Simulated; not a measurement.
# RuN, relaxation

input.yaml:

```yaml
crystal:
  lattice:
    - [4.24802808, 2.12401404, 2.12401404]
    - [2.12401404, 4.24802808, 2.12401404]
    - [2.12401404, 2.12401404, 4.24802808]
  atoms:
    - { symbol: Ru, position: [0.0, 0.0, 0.0], spin: 5.0 }
    - { symbol: Ru, position: [0.5, 0.5, 0.5], spin: 5.0 }
    - { symbol: "N", position: [0.25, 0.25, 0.25] }
    - { symbol: "N", position: [0.75, 0.75, 0.75] }
  symmetry: { detect: false, time_reversal: true }
kpoints:
  mp_grid: { grid: [7, 7, 7], shift: [0, 0, 0] }
magnetization:
  spin_polarized: true
scf:
  occupations: { method: gaussian, width: 0.0261 }
  lower_state_search: "off"
hamiltonian:
  pseudopotentials: { kind: paw }
  xc: pbe
  hubbard:
    projectors: all-electron-ortho-atomic
    sites: [{ species: Ru, l: d, u_eff: 3.82 }]
basis:
  ecutwfc: 420
  fft_grid_basis: typed
relax:
  max_steps: 40
  cell: { p_target: 0.0 }
output:
  forces: true
  stress: true
  eigenvalues: true
  bader: true
  populations: true
  elf: true
  write_potential: true
  volumetric_format: npy
  dos:
    e_range: [-12, 8]
    de: 0.05
    projected: { site_lists: { "N": ["N"], Ru: [Ru] } }
  write_density: true
checkpoint:
  read: saved_state
```

Launch command:

```bash
dft run input.yaml --threads 2 --pin off --max-ram 4096MiB --backend cpu --events-out ev --progress --plain --runs-dir out
```

Origin of the cell: a known structure type with other elements, at an estimated volume, so it need not be a known compound.

The saved state is a converged single point of the same cell. Its moments changed on the way.

The program first moved the atoms by about 0.01 Å at random, to leave a saddle point that the symmetry would hold.

Steps («new basis» is an SCF on plane waves selected anew at the same cell):

```tsv
step	ΔF (meV/atom)	max force component (eV/Å)	P (GPa)	volume (Å³)	SCF iterations	step was
1	0.0	0.240	24.15	38.33	11	accepted
2	-55.0	0.184	2.59	41.08	12	accepted
3	-56.7	0.145	0.03	41.47	12	accepted
4	-57.2	0.126	-0.39	41.55	11	accepted
5	-58.1	0.224	-0.53	41.60	11	accepted
6	-67.3	1.125	0.19	41.87	17	accepted
7	-109.1	0.861	-0.91	42.20	18	accepted
8	-84.2	2.078	0.74	42.19	16	rejected
9	-138.0	0.490	-1.94	42.42	22	accepted
10	-141.0	0.627	1.69	42.15	12	accepted
11	-105.1	1.496	3.30	41.80	15	rejected
12	-149.7	0.210	1.89	41.95	18	accepted
13	-150.3	0.134	0.15	42.12	11	accepted
14	-151.1	0.014	-0.03	42.17	9	accepted
15	-151.1	0.010	-0.24	42.21	9	accepted
16	-151.2	0.017	0.27	42.16	9	accepted
17	-151.1	0.006	0.05	42.20	8	accepted
18	-151.2	0.004	0.03	42.20	8	accepted
19	-151.2	0.003	0.00	42.20	7	accepted
20	-165.8	0.008	1.79	42.20	11	new basis
21	-167.3	0.085	0.51	42.64	10	accepted
22	-167.4	0.061	0.12	42.62	10	accepted
23	-167.5	0.011	0.08	42.67	9	accepted
24	-167.5	0.009	-0.07	42.70	8	accepted
25	-167.5	0.003	-0.01	42.68	8	accepted
26	-167.5	0.001	-0.01	42.68	6	accepted
27	-168.0	0.001	0.00	42.68	8	new basis
28	-168.0	0.009	0.08	42.68	9	rejected
29	-168.0	0.001	-0.05	42.70	11	accepted
30	-168.0	0.004	0.08	42.67	7	accepted
31	-168.0	0.001	0.00	42.69	6	accepted
32	-168.0	0.001	0.00	42.69	8	new basis
```

Step 1, with forces in eV/Å:

```xyz
4
Lattice="4.248 2.124 2.124 2.124 4.248 2.124 2.124 2.124 4.248" Properties=species:S:1:pos:R:3:forces:R:3 pbc="T T T" step=1
Ru    0.001   -0.010   -0.002    0.097    0.204    0.111
Ru    4.250    4.257    4.252   -0.079   -0.222   -0.107
N     2.120    2.132    2.128    0.111   -0.222    0.107
N     6.373    6.379    6.379   -0.129    0.240   -0.111
```

Step 2, with forces in eV/Å:

```xyz
4
Lattice="4.351 2.185 2.189 2.183 4.363 2.182 2.189 2.185 4.351" Properties=species:S:1:pos:R:3:forces:R:3 pbc="T T T" step=2
Ru    0.004   -0.006    0.001    0.016    0.028    0.003
Ru    4.362    4.370    4.363    0.011   -0.114   -0.022
N     2.180    2.185    2.188    0.070   -0.098    0.088
N     6.540    6.566    6.546   -0.097    0.184   -0.069
```

Step 3, with forces in eV/Å:

```xyz
4
Lattice="4.367 2.221 2.199 2.202 4.402 2.201 2.199 2.220 4.367" Properties=species:S:1:pos:R:3:forces:R:3 pbc="T T T" step=3
Ru    0.004   -0.004    0.001    0.003   -0.040   -0.018
Ru    4.384    4.421    4.384    0.019   -0.084   -0.010
N     2.194    2.207    2.203    0.033   -0.022    0.055
N     6.569    6.655    6.576   -0.055    0.145   -0.027
```

Step 4, with forces in eV/Å:

```xyz
4
Lattice="4.364 2.229 2.195 2.201 4.416 2.200 2.196 2.229 4.364" Properties=species:S:1:pos:R:3:forces:R:3 pbc="T T T" step=4
Ru    0.004   -0.005    0.000    0.011   -0.089   -0.020
Ru    4.381    4.433    4.380    0.012   -0.088   -0.012
N     2.195    2.211    2.204    0.005    0.051    0.032
N     6.561    6.686    6.569   -0.028    0.126    0.000
```

Step 5, with forces in eV/Å:

```xyz
4
Lattice="4.354 2.244 2.183 2.195 4.439 2.196 2.183 2.245 4.354" Properties=species:S:1:pos:R:3:forces:R:3 pbc="T T T" step=5
Ru    0.005   -0.012   -0.001    0.033   -0.215   -0.012
Ru    4.368    4.453    4.366   -0.002   -0.150   -0.025
N     2.192    2.221    2.203   -0.049    0.224   -0.010
N     6.534    6.745    6.545    0.018    0.141    0.047
```

Step 6, with forces in eV/Å:

```xyz
4
Lattice="4.302 2.320 2.128 2.168 4.558 2.177 2.124 2.325 4.307" Properties=species:S:1:pos:R:3:forces:R:3 pbc="T T T" step=6
Ru    0.011   -0.064   -0.007    0.118   -1.075    0.092
Ru    4.305    4.541    4.297   -0.152   -0.139   -0.187
N     2.173    2.287    2.201   -0.277    1.125   -0.195
N     6.403    7.058    6.442    0.311    0.088    0.290
```

Step 7, with forces in eV/Å:

```xyz
4
Lattice="4.253 2.444 2.153 2.158 4.762 2.214 2.122 2.469 4.289" Properties=species:S:1:pos:R:3:forces:R:3 pbc="T T T" step=7
Ru    0.022   -0.199   -0.002   -0.069   -0.446   -0.030
Ru    4.263    4.752    4.298   -0.230   -0.044   -0.385
N     2.163    2.454    2.230   -0.134    0.861   -0.087
N     6.352    7.521    6.472    0.433   -0.371    0.502
```

Step 9, with forces in eV/Å:

```xyz
4
Lattice="4.221 2.488 2.169 2.143 4.860 2.220 2.123 2.520 4.280" Properties=species:S:1:pos:R:3:forces:R:3 pbc="T T T" step=9
Ru    0.018   -0.222   -0.003   -0.077   -0.200   -0.133
Ru    4.229    4.803    4.285   -0.075   -0.172   -0.142
N     2.142    2.579    2.230   -0.131    0.490   -0.085
N     6.341    7.660    6.507    0.283   -0.118    0.361
```

Step 10, with forces in eV/Å:

```xyz
4
Lattice="4.145 2.497 2.135 2.081 4.933 2.179 2.077 2.537 4.221" Properties=species:S:1:pos:R:3:forces:R:3 pbc="T T T" step=10
Ru    0.010   -0.246   -0.016   -0.067    0.627    0.013
Ru    4.131    4.794    4.207    0.144    0.374    0.354
N     2.083    2.685    2.185    0.005   -0.466   -0.113
N     6.230    7.734    6.438   -0.082   -0.535   -0.254
```

Step 12, with forces in eV/Å:

```xyz
4
Lattice="4.169 2.446 2.129 2.088 4.848 2.165 2.085 2.479 4.224" Properties=species:S:1:pos:R:3:forces:R:3 pbc="T T T" step=12
Ru    0.004   -0.211   -0.016   -0.006    0.210   -0.012
Ru    4.163    4.704    4.222    0.064    0.100    0.129
N     2.091    2.631    2.167   -0.040   -0.130   -0.053
N     6.256    7.551    6.417   -0.019   -0.180   -0.064
```

Step 13, with forces in eV/Å:

```xyz
4
Lattice="4.156 2.383 2.092 2.051 4.814 2.099 2.066 2.406 4.184" Properties=species:S:1:pos:R:3:forces:R:3 pbc="T T T" step=13
Ru    0.003   -0.178   -0.017    0.056   -0.133    0.094
Ru    4.154    4.597    4.191   -0.007   -0.067   -0.024
N     2.055    2.617    2.104   -0.010    0.066   -0.045
N     6.198    7.384    6.297   -0.038    0.134   -0.024
```

Step 15, with forces in eV/Å:

```xyz
4
Lattice="4.160 2.392 2.098 2.051 4.825 2.114 2.067 2.423 4.192" Properties=species:S:1:pos:R:3:forces:R:3 pbc="T T T" step=15
Ru    0.014   -0.193   -0.009    0.002   -0.006   -0.002
Ru    4.154    4.623    4.195    0.005    0.003   -0.006
N     2.054    2.615    2.115    0.001   -0.006    0.007
N     6.194    7.430    6.319   -0.009    0.010    0.001
```

Step 16, with forces in eV/Å:

```xyz
4
Lattice="4.156 2.389 2.101 2.044 4.825 2.123 2.062 2.429 4.193" Properties=species:S:1:pos:R:3:forces:R:3 pbc="T T T" step=16
Ru    0.018   -0.195   -0.012   -0.004    0.011    0.006
Ru    4.148    4.627    4.196    0.000    0.015    0.011
N     2.048    2.612    2.123    0.002   -0.009   -0.008
N     6.179    7.435    6.332    0.002   -0.017   -0.009
```

Step 20, with forces in eV/Å:

```xyz
4
Lattice="4.159 2.375 2.098 2.039 4.816 2.112 2.064 2.414 4.187" Properties=species:S:1:pos:R:3:forces:R:3 pbc="T T T" step=20
Ru    0.021   -0.194   -0.008    0.000   -0.008    0.001
Ru    4.152    4.608    4.191    0.000   -0.005    0.001
N     2.044    2.603    2.114    0.000    0.008   -0.001
N     6.175    7.406    6.312    0.000    0.005   -0.001
```

Step 21, with forces in eV/Å:

```xyz
4
Lattice="4.140 2.341 2.090 1.980 4.844 2.107 2.037 2.416 4.170" Properties=species:S:1:pos:R:3:forces:R:3 pbc="T T T" step=21
Ru    0.043   -0.206   -0.007   -0.063    0.070    0.005
Ru    4.120    4.596    4.175   -0.055    0.077    0.013
N     1.997    2.611    2.106    0.055   -0.063   -0.007
N     6.075    7.415    6.289    0.063   -0.085   -0.010
```

Step 22, with forces in eV/Å:

```xyz
4
Lattice="4.141 2.402 2.101 2.014 4.889 2.129 2.048 2.464 4.185" Properties=species:S:1:pos:R:3:forces:R:3 pbc="T T T" step=22
Ru    0.023   -0.206   -0.015    0.037    0.026    0.017
Ru    4.126    4.675    4.193    0.015   -0.061    0.005
N     2.027    2.652    2.124   -0.019   -0.008   -0.007
N     6.130    7.527    6.332   -0.032    0.043   -0.016
```

Step 32, with forces in eV/Å:

```xyz
4
Lattice="4.140 2.352 2.090 1.985 4.855 2.110 2.038 2.425 4.172" Properties=species:S:1:pos:R:3:forces:R:3 pbc="T T T" step=32
Ru    0.036   -0.204   -0.008   -0.001   -0.001    0.000
Ru    4.118    4.613    4.178   -0.001   -0.001    0.000
N     2.004    2.620    2.107    0.001    0.001    0.000
N     6.086    7.436    6.293    0.001    0.001    0.000
```

* Free energy lowered by: 168.0 meV/atom
* Volume change: 11.37 %
* Final pressure: 0.00 GPa
* Relaxation steps listed: 32
* Site moments at the end (small spheres, which read low): Ru1 +0.5, Ru2 +0.5 μB
* Total moment: 1.55 μB

Caveats: no dispersion correction, so spacings can come out too large where layers or molecules are weakly bound; the k mesh is coarse if the cell is a metal; the magnetic state was chosen at the start cell and may not be the lowest after relaxing; the program displaced the start to leave a saddle point.

It ran for 24 min on 2 threads of Arm Neoverse V1, on a shared host, peak memory 0.81 GiB, from a saved density.
